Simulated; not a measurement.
Level of theory: DFT PBE, scalar-relativistic, plane waves, PAW. All cells share a 420 eV cutoff and Γ-centred k meshes spaced at most about 0.3 Å⁻¹ (about 0.25 or finer for metals, 2π included). No spin polarisation.

Temperature and zero-point effects are left out.

Compare these two cells of AlAs3, each relaxed at this level.

A.

```
CELL_PARAMETERS angstrom
5.69042 0.00000 0.00000
0.00000 3.77889 3.81892
0.00000 -3.77889 3.81892
ATOMIC_POSITIONS crystal
Al 0.22122 0.06641 0.56641
Al 0.77878 0.56641 0.06641
As 0.71644 0.54459 0.55933
As 0.28356 0.55933 0.54459
As 0.76553 0.07986 0.57986
As 0.71644 0.05933 0.04459
As 0.23447 0.57986 0.07986
As 0.28356 0.04459 0.05933
```

B.

```
CELL_PARAMETERS angstrom
2.62528 1.51570 7.31662
-2.62528 1.51570 7.31662
0.00000 -3.03141 7.31662
ATOMIC_POSITIONS crystal
Al 0.00000 0.00000 0.00000
Al 0.50000 0.50000 0.50000
As 0.52631 0.97369 0.25000
As 0.25000 0.52631 0.97369
As 0.97369 0.25000 0.52631
As 0.47369 0.02630 0.75000
As 0.75000 0.47369 0.02630
As 0.02630 0.75000 0.47369
```

Question: Which would you expect to be lower, and how large is the difference?

Answer: A is lower, by 249 meV/atom. A has space group Aem2 (No. 39), 20.5 Å³/atom and no gap on its mesh; B has space group R-3c (No. 167), 21.8 Å³/atom and no gap. Counting As atoms around Al (those within 1.25 times the shortest such distance or 1.15 times the sum of covalent radii, 1.27 where that leaves under three; a plus sign parts nearer from farther groups), A has Al 5+1 and B has Al 6. A holds As–As chains (shortest 2.47 Å); B holds As–As units of three or more atoms (shortest 2.51 Å). The denser one is the lower, and pressure would at first widen the difference. Origin: A, invented, then shaken at random and relaxed again; B, invented.

Cells relaxed within their symmetry can be saddle points.
